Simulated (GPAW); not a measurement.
Crystal: NiSe2.

```xyz
3
Lattice="0.0000 2.9480 2.9480 2.9480 0.0000 2.9480 2.9480 2.9480 0.0000" Properties=species:S:1:pos:R:3 pbc="T T T"
Ni    0.0000    0.0000    0.0000
Se    1.4740    1.4740    1.4740
Se    4.4220    4.4220    4.4220
```

The cell comes from a database or a generator and needn't be the stable form of this composition.

Base run:

* Program: GPAW 26.7.0
* Functional: r2SCAN
* Potentials or basis: GPAW PAW data sets (gpaw-data 1.2.1)
* Cutoff: 600 eV
* Basis: pw
* k mesh: 6 × 6 × 6
* Occupations: gaussian, width 0.05 eV
* Spin: collinear spin, ferromagnetic start
* Starting moments: [1.0, 0.0, 0.0] μB
* Hubbard terms: Ni d U = 3 eV

Its results: pressure 9.3 GPa; site moments Ni +0.97; Se +0.04 μB.

Problem. The run is repeated on the same cell with these changes: moments at the start from [1.0, 0.0, 0.0] to [2.0, 0.0, 0.0]; fixed moment from none to 2 μB. What comes out?

Solution. Pressure 11.6 GPa; site moments Ni +1.27; Se +0.21 μB.

Caveats: the stock nickel data set gives pressures a few GPa off other programs; the PAW data sets were made with another functional, which shifts forces and pressure a little; a cell with one magnetic atom can't hold antiferromagnetic order, which such compounds often take; the total moment is fixed, so each spin has its own Fermi level (some runs).

Of two timed runs behind this (r2SCAN+U single point; inputs of 3 atoms), the shorter took 91 s of wall time and the longer 95 s, on one thread of Arm Neoverse V2. The hosts were shared with other jobs.
